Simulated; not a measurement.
**What a trial cell of NiP3 relaxes into**

Computed with DFT PBE, scalar-relativistic, plane waves, PAW. Cutoff 420 eV, Γ-centred k mesh, Gaussian smearing, no spin polarisation in the final step.

NiP3 was placed on the Cu3Au (L1_2) structure type (Pm-3m, No. 221), with Ni in place of Au, P in place of Cu, at a guessed volume.

```
Ni P
1.0
     3.88075    0.00000    0.00000
     0.00000    3.88075    0.00000
     0.00000    0.00000    3.88075
Ni P
1 3
Direct
  0.00000 0.00000 0.00000
  0.00000 0.50000 0.50000
  0.50000 0.00000 0.50000
  0.50000 0.50000 0.00000
```

Cell and atoms relax at zero pressure; the relaxation can't lower the symmetry of the start. After a coarse first stage the cell is made exact in the group found at 0.06 Å.

The zero of energy is the elements' standard structures at the same level; no fitted shifts are applied.

Describe the relaxed structure.

It keeps Pm-3m (No. 221). The result has the Cu3Au (L1_2) structure. Conventional cell: a = 3.774 Å. Ni has 12 P at 2.67 Å; P is coordinated by 4 Ni at 2.67 Å and 8 P at 2.67 Å.

```cif
data_structure
_symmetry_space_group_name_H-M 'Pm-3m'
_symmetry_Int_Tables_number 221
_cell_length_a 3.7741
_cell_length_b 3.7741
_cell_length_c 3.7741
_cell_angle_alpha 90.000
_cell_angle_beta 90.000
_cell_angle_gamma 90.000
_cell_volume 53.76
loop_
_atom_site_label
_atom_site_type_symbol
_atom_site_symmetry_multiplicity
_atom_site_Wyckoff_symbol
_atom_site_fract_x
_atom_site_fract_y
_atom_site_fract_z
_atom_site_occupancy
Ni1 Ni 1 a 0.00000 0.00000 0.00000 1
P1 P 3 c 0.00000 0.50000 0.50000 1
```

What are its volume, energy, density and gap?

The volume per atom is 13.44 Å³. The density is 4.68 g/cm³, the energy over the elements is 0.52 eV/atom and the gap on the 12×12×12 mesh is 0 eV (a metal).

The final run used a 12×12×12 mesh on its 4-atom cell and 0.10 eV smearing. The k mesh leaves about 4 meV/atom of noise in metals. A structure relaxed within its symmetry needn't be a true minimum. The steps took roughly 50 core-seconds in all.

Cost: 3 runs of about 0.91 core-minutes in all, on AMD EPYC (Zen 3) (shared hosts).